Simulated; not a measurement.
What does this script print? It uses the DFT code, driven from Python.

The script, `mg3zn_prototypes.py`:
```python
"""Structural preference of Mg3Zn among simple prototypes."""

import warnings

import dft as az
import numpy as np
import spglib


def cu3au(first, second, a):
    return (
        az.Lattice.cubic(a)
        .space_group(221)
        .atom(first, (0, 0, 0))
        .atom(second, (0, 0.5, 0.5))
    )


def reo3(first, second, a):
    return (
        az.Lattice.cubic(a)
        .space_group(221)
        .atom(first, (0, 0, 0))
        .atom(second, (0.5, 0, 0))
    )


def fe3al(a_site, b_site, a):
    return (
        az.Lattice.fcc(a)
        .space_group(225)
        .atom(a_site, (0, 0, 0))
        .atom(b_site, (0.5, 0.5, 0.5))
        .atom(b_site, (0.25, 0.25, 0.25))
        .primitive()
    )


def ground_state(name, crystal):
    calc = (
        crystal.calculation()
        .functional(az.Functional.R2SCAN)
        .basis(650)
        .kpoints(spacing=0.14)
        .occupations("fermi_dirac", width=0.05)
        .stress()
        .band_table()
    )
    calc = calc.relax(force_tolerance=0.03, cell=True)
    return calc.run()


def pressure_gpa(outcome):
    return float(np.trace(outcome.report["stress_gpa"]) / 3)


def space_group(outcome):
    sites = outcome.report["lattice"]["sites"]
    kinds = sorted({site["symbol"] for site in sites})
    cell = (outcome.lattice.cell_ang, [site["position_frac"] for site in sites], [kinds.index(site["symbol"]) for site in sites])
    return spglib.get_spacegroup(cell, symprec=0.01)


def volume_per_atom(outcome):
    return abs(np.linalg.det(outcome.lattice.cell_ang)) / len(outcome.lattice.sites)


def main() -> None:
    # a is a first guess in angstrom
    warnings.simplefilter("ignore", az.DeckWarning)

    phases = {}
    phases["Cu3Au"] = cu3au("Zn", "Mg", 4.33)
    phases["ReO3"] = reo3("Zn", "Mg", 4.72)
    phases["Fe3Al"] = fe3al("Zn", "Mg", 6.87)

    done = {}
    for name, crystal in phases.items():
        try:
            done[name] = ground_state(name, crystal)
        except az.NonConvergedError as error:
            print(name, "did not converge:", str(error)[:120])

    energy = {name: o.report["energy_sigma0_ev"] / len(o.lattice.sites) for name, o in done.items()}
    lowest = min(energy.values())
    rows = [(name, len(o.lattice.sites), 1000 * (energy[name] - lowest), pressure_gpa(o), space_group(o), volume_per_atom(o)) for name, o in done.items()]
    rows.sort(key=lambda row: row[2])
    print("     phase       atoms  dE (meV/atom)     P (GPa)  space group  V (A^3/atom)")
    for row in rows:
        print(f"{str(row[0]):>10}  {row[1]:10d}  {row[2]:13.1f}  {row[3]:10.2f}  {str(row[4]):>11}  {row[5]:12.3f}")


if __name__ == "__main__":
    main()
```

`python mg3zn_prototypes.py` gives:
```text
     phase       atoms  dE (meV/atom)     P (GPa)  space group  V (A^3/atom)
     Cu3Au           4            0.0        0.02  Pm-3m (221)        19.788
     Fe3Al           4           18.8        0.00  Fm-3m (225)        19.582
      ReO3           4          332.7       -0.02  Pm-3m (221)        32.458
```

Notes:
- Pressure is positive in compression.
- The cells are built on prototypes, so most aren't the phase found in nature. Rows bear the name of their start, and a relaxation keeps or raises the symmetry. Differences under 10 to 15 meV an atom lie within the error of mesh and functional.
- The whole script took 4.5 min on 1 thread of Arm Neoverse V2, with other jobs on the host, peak memory 1 GiB.
